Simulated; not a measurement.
The calculation used DFT PBE, scalar-relativistic, plane waves, PAW. All cells share a 420 eV cutoff and Γ-centred k meshes spaced about 0.3 Å⁻¹ or finer (0.25 for metals, 2π included). Collinear spin where magnetic atoms keep a moment.

All energies are static (0 K, no zero-point motion).

Two relaxed structures of CrF₄:

1. (ferromagnetic moments up to 1.6 μB)

```cif
data_structure
_symmetry_space_group_name_H-M 'Cmmm'
_symmetry_Int_Tables_number 65
_cell_length_a 6.6096
_cell_length_b 8.0162
_cell_length_c 2.9791
_cell_angle_alpha 90.000
_cell_angle_beta 90.000
_cell_angle_gamma 90.000
_cell_volume 157.84
loop_
_atom_site_label
_atom_site_type_symbol
_atom_site_symmetry_multiplicity
_atom_site_Wyckoff_symbol
_atom_site_fract_x
_atom_site_fract_y
_atom_site_fract_z
_atom_site_occupancy
Cr1 Cr 2 a 0.00000 0.00000 0.00000 1
F1 F 4 h 0.81521 0.00000 0.50000 1
F2 F 4 i 0.50000 0.71817 0.00000 1
```

2. (ferromagnetic moments up to 1.6 μB)

```cif
data_structure
_symmetry_space_group_name_H-M 'Cmmm'
_symmetry_Int_Tables_number 65
_cell_length_a 6.3311
_cell_length_b 8.2840
_cell_length_c 2.9791
_cell_angle_alpha 90.000
_cell_angle_beta 90.000
_cell_angle_gamma 90.000
_cell_volume 156.24
loop_
_atom_site_label
_atom_site_type_symbol
_atom_site_symmetry_multiplicity
_atom_site_Wyckoff_symbol
_atom_site_fract_x
_atom_site_fract_y
_atom_site_fract_z
_atom_site_occupancy
Cr1 Cr 2 a 0.00000 0.00000 0.00000 1
F1 F 4 i 0.50000 0.71110 0.00000 1
F2 F 4 h 0.19296 0.00000 0.50000 1
```

**Question.** Which form is favoured at zero pressure, and by what margin per atom?

**Answer.** They are level within the accuracy (under 1 meV/atom apart). Cell 1 has space group Cmmm (No. 65), 15.8 Å³/atom and no gap on its mesh; cell 2 has space group Cmmm (No. 65), 15.6 Å³/atom and no gap. In cell 1, around Cr lie 2 F at 1.75 Å and 4 F at 1.93 Å; F on a site of symmetry 2mm is surrounded by 2 Cr at 1.93 Å; F on a site of symmetry m2m is surrounded by 1 Cr at 1.75 Å. In cell 2, around Cr lie 2 F at 1.75 Å and 4 F at 1.93 Å; F on a site of symmetry m2m is surrounded by 1 Cr at 1.75 Å; around F on a site of symmetry 2mm lie 2 Cr at 1.93 Å. Both come from trial cells of a structure search, whose lowest cell (I-43m, 19.7 Å³/atom) lies 47 meV/atom below the lower of the two. The part of the Crystallography Open Database at hand lists CrF4 in space group No. 15, which no cell shown has.

For metals, differences of a few meV/atom aren't resolved. No dispersion correction is applied, so the spacing and binding between layers, chains or molecules are poorly described (Cmmm at 15.8 Å³/atom, Cmmm at 15.6 Å³/atom), and this can change margins and order among such cells. No Hubbard U is applied to the open shell of Cr. Another magnetic order may lie lower. In such compounds a missing gap is often an artefact of a semilocal functional without U, since the open shell pins the Fermi level. Cells relaxed within their symmetry can be saddle points. Some structure types and database cells were kept out of the candidates from the start, so a known form may be missing.

Timing: 3 of the runs behind this (PBE cell relaxation; inputs of 5 atoms) needed 64 s to 1.7 min of wall time each, on one thread of Intel Xeon at 2.5 GHz (Skylake/Cascade Lake). Launch command: `dft run input.yaml --threads 1 --pin off --max-ram 2560MiB --backend cpu --events-out ev --progress --plain --runs-dir out`. The hosts were shared, so the times are rough. The program was a development build.
